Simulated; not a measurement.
Computed with DFT PBE+D3(BJ), scalar-relativistic, plane waves, PAW. All cells share a 420 eV cutoff and Γ-centred k meshes spaced at most about 0.3 Å⁻¹ (about 0.25 or finer for metals, 2π included). No spin polarisation.

Temperature and zero-point effects are left out.

Problem. Which of these relaxed structures of BC is the lowest in energy?
1.

```
CELL_PARAMETERS angstrom
2.70650 0.00000 0.00000
-1.35325 2.34390 0.00000
0.00000 0.00000 4.91525
ATOMIC_POSITIONS crystal
B 0.00000 0.00000 0.75000
B 0.00000 0.00000 0.25000
C 0.33333 0.66667 0.75000
C 0.66667 0.33333 0.25000
```

2.

```
CELL_PARAMETERS angstrom
2.71403 0.00000 0.00000
-1.35701 2.35042 0.00000
0.00000 0.00000 2.38161
ATOMIC_POSITIONS crystal
B 0.66667 0.33333 0.00000
C 0.00000 0.00000 0.00000
```

Solution. 2. The other, cell 1, lies 146 meV/atom higher. Forms: cell 2 P-6m2; cell 1 P6_3/mmc. Counting C atoms around B (those within 1.25 times the shortest such distance or 1.15 times the sum of covalent radii, 1.27 where that leaves under three): cell 2 has B 3; cell 1 has B 3. Both come from invented guesses. Shaken at random and relaxed again, cell 1 falls into a cell with space group C2/m (No. 12), 291 meV/atom lower and the lowest form computed, so it is a saddle point or a shallow minimum. Even the lowest of the cells shown lies +0.45 eV/atom against the elements.

In P-6m2 an odd number of electrons in the primitive cell allows no gap without spin; a larger cell or a magnetic state could open one. Cells without such a test can be saddle points. Some types were kept out of the candidates beforehand, so the set may lack a known form.
